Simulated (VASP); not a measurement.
Runs of VASP 6.6.1 on AgAu. Symmetry: Fm-3m, No. 225, cubic system. The conventional cell has a = 5.168 Å, b = 5.168 Å, c = 5.168 Å, α = 90.00°, β = 90.00°, γ = 90.00°. Around Ag (site symmetry m-3m) lie 6 Au at 2.58 Å. Au (site symmetry m-3m) has 6 Ag at 2.58 Å as nearest neighbours. The cell was built by a generator and needn't be a form met in nature.

```tsv
task	level	cell	cutoff (eV)	smearing	gap on the mesh (eV)	pressure (GPa)
relaxation of the atoms	PBEsol	atoms relaxed	520	methfessel-paxton 0.1 eV	none	18.3
single point	vdW-DF-cx	volume scaled by 0.8	520	tetrahedron	none	(a)
single point	PBE	as given	520	fermi-dirac 0.05 eV	none	26.5
relaxation of cell and atoms	PBE	relaxed	600	methfessel-paxton 0.1 eV	none	0.0
```

Alike in all rows: potentials or basis VASP PAW PBE potentials, release 64 (Ag, Au); no spin polarisation; k mesh 9 × 9 × 9.

**Question.** Estimate the missing entries.

**Answer.** (a) 99.2.

Caveats: the PAW data sets were made with another functional, which shifts forces and pressure a little (some runs); the relaxation stopped at its first step, so nothing moved (some runs); tetrahedron occupations give inexact forces and stress in metals (some runs); so large a pressure means that the cell lies far from this level's equilibrium, or that cutoff or potentials fall short (some runs).

A k mesh can miss the band edges, and the runs leave out spin-orbit coupling on Ag, Au.

A gap of «none» marks a metal or a gap under the smearing width.

Wall-clock times with 2 atoms in the input: PBEsol relaxation, 13 s; PBE single point, 14 s; vdW-DF-cx single point, 39 s; PBE cell relaxation, 57 s. They ran on one MPI rank of Intel Xeon Platinum 8488C (Sapphire Rapids). Launch command of the longest: `mpirun -np 1 vasp_std > vasp.out`. The times give a sense of scale, and aren't a controlled comparison. The hosts were shared, so the times are rough.
